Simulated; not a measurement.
A 12-atom cell of HfTiO4 built on polar orthorhombic HfO2 (relaxed group Pc): a single-point calculation (r2SCAN). Cell and atoms come from a relaxation with r2SCAN.

```yaml
crystal:
  lattice:
    - [4.8406462639, 0.0, -0.2125960772]
    - [0.0, 5.3276295657, 0.0]
    - [-0.2144066993, 0.0, 4.9983655007]
  atoms:
    - { symbol: Hf, position: [0.2723149709, 0.7231461151, 0.2221105934] }
    - { symbol: Hf, position: [0.2723149709, 0.2768538849, 0.7221105934] }
    - { symbol: Ti, position: [0.7566382002, 0.1885376462, 0.2092998689] }
    - { symbol: Ti, position: [0.7566382002, 0.8114623538, 0.7092998689] }
    - { symbol: O, position: [0.026715297, 0.3889705477, 0.3749390946] }
    - { symbol: O, position: [0.026715297, 0.6110294523, 0.8749390946] }
    - { symbol: O, position: [0.4915577074, 0.0621502111, 0.4599385619] }
    - { symbol: O, position: [0.4915577074, 0.9378497889, 0.9599385619] }
    - { symbol: O, position: [0.4973322583, 0.4206165912, 1.0571431144] }
    - { symbol: O, position: [0.4973322583, 0.5793834088, 0.5571431144] }
    - { symbol: O, position: [0.9554415662, 0.8916770254, 0.4025687668] }
    - { symbol: O, position: [0.9554415662, 0.1083229746, 0.9025687668] }
kpoints:
  mp_grid: { grid: [6, 6, 6] }
  band_path:
    path:
      - [0.0, 0.0, 0.0]
      - [0.0, 0.5, 0.0]
      - [0.0, 0.5, 0.5]
      - [0.0, 0.0, 0.5]
      - [-0.5, 0.0, 0.5]
      - [-0.5, 0.5, 0.5]
      - [-0.5, 0.5, 0.0]
      - [-0.5, 0.0, 0.0]
      - [0.447917, 0.0, 0.458333]
    npoints: 1
hamiltonian:
  xc: r2scan
scf:
  occupations: { method: fixed }
  n_extra_bands: 7
output:
  forces: true
  stress: true
  eigenvalues: true
  write_density: true
  write_potential: true
  elf: true
  volumetric_format: npy
```

In the abridged output below, numbers in square brackets stand for lines, or ends of lines, that were taken out.
```
Pseudopotential: Hf, paw, valence charge 26, recommended cutoff 500 eV (meta_gga)
Pseudopotential: Ti, paw, valence charge 12, recommended cutoff 500 eV (meta_gga)
Pseudopotential: O, paw, valence charge 6, recommended cutoff 500 eV (meta_gga)
Functional definition: r2SCAN
  parameter k0 = 0.174
  parameter k1 = 0.065
  parameter a1 = 4.9479
  exchange = r2scan_x(k0 = k0, k1 = k1, a1 = a1)
  correlation = r2scan_c
Crystal: 12 atoms, lattice volume = 128.661 Å³
Basis set: ecut = 500 eV, 3263 PW (Γ)
Bands: 69, of which v1, the nominal top of the filled ones, is band 62 counted from 1 (61 counted from 0)
Symmetry: 2 space group operations
Space group: Pc (ITA 7)
k-points: 80 of 216 (time reversal used)
SCF converged after 9 iterations
Free energy (F): -41045.329220 eV
Fermi energy:    11.530838 eV
--- Stress (GPa, compression-positive) ---
[1]
--- Band table (eV; the first three rows and the last of 80) ---
  k-point 0: bands = […, 10.4749, 11.1550, 11.1880, 11.4206, 11.4706, 11.5308, 15.3695, 15.4826, 15.6500, 15.7007, …]
  k-point 1: bands = […, 10.3798, 10.9207, 11.0963, 11.4062, 11.4843, 11.4873, 15.3529, 15.4837, 15.6653, 15.7285, …]
  k-point 2: bands = […, 10.6082, 10.6900, 11.0453, 11.3491, 11.3653, 11.4260, 15.3499, 15.4251, 15.7597, 15.8562, …]
  k-point 79: bands = […, 10.4021, 10.4021, 10.7290, 10.7290, 11.0317, 11.0317, 15.1897, 15.1897, 15.6697, 15.6697, …]
```

Task: Fill in the blanks. They hold the stress.

Result:
```
[1]
       -0.001850       0.000000       0.001749
        0.000000      -0.001396       0.000000
        0.001747       0.000000      -0.003131
  P = ⅓ Tr σ = -0.0021 GPa (-0.021 kbar)
```

The r2SCAN gap is indirect, 3.64 eV (Γ to k = (0.448, 0, 0.458)), below the direct gap of 3.84 eV at Γ. A second conduction valley, at E, lies only 23 meV higher, so their order isn't settled. The gap is the least over the mesh and the extra points. The mean stress is close to zero (0.00 GPa).

It took 93 s on 1 × NVIDIA H100 80GB HBM3 with 2 threads of AMD EPYC 7R13 Processor (Zen 3), on a shared host; peak host memory 1.5 GiB.

All values are calculated for a non-magnetic cell, which may be hypothetical.

Spin-orbit coupling is left out, which matters wherever the heavy atoms make up the band edges.
